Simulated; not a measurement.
This input for CsCl-type TlBr was spoiled on purpose:

```yaml
crystal:
  lattice:
    - [3.9963479673, 0.0, 0.0]
    - [0.0, 3.9963479673, 0.0]
    - [0.0, 0.0, 3.9963479673]
  atoms:
    - { symbol: Tl, position: [0.0, 0.0, 0.0] }
    - { symbol: Br, position: [0.5, 0.5, 0.5] }
basis:
  ecutwfc: 500
  ecutrho_ratio: 4
kpoints:
  mp_grid: { grid: [6, 6, 6], kspacing: 0.3 }
hamiltonian:
  xc: r2scan
scf:
  occupations: { method: gaussian, width: 0.05 }
  max_iter: 50
output:
  forces: true
  stress: true
```

Launched as:
```sh
dft run input.yaml --threads 4 --pin off --max-ram 7168MiB --backend cpu --events-out ev --progress --plain --runs-dir out
```

Problem. What is wrong with it?

Solution. Both a mesh and a spacing. Against the sound input: kpoints.mp_grid.kspacing: 0.3 (the cap on iterations is only a precaution).

What the program printed:

```
Error: invalid value for `kpoints.mp_grid.kspacing`: mutually exclusive with `grid` — set one or the other
```

The input was refused before any iteration. Run time: 0.13 s on 4 threads of Intel(R) Xeon(R) Platinum 8488C (Sapphire Rapids) (shared host), peak memory 0.099 GiB. The run before the change (r²SCAN, 500 eV, 6×6×6 mesh) gave:

```tsv
run	P (GPa)	gap on the mesh (eV)	cell moment (μB)	largest force component (eV/Å)
sound	0.0	2.33	–	0.000
```

The start was a prototype's sites filled with these elements; the Crystallography Open Database holds the compound in this structure.

Of that run: Kohn–Sham gaps of semilocal functionals lie under measured ones, often by a third or more.
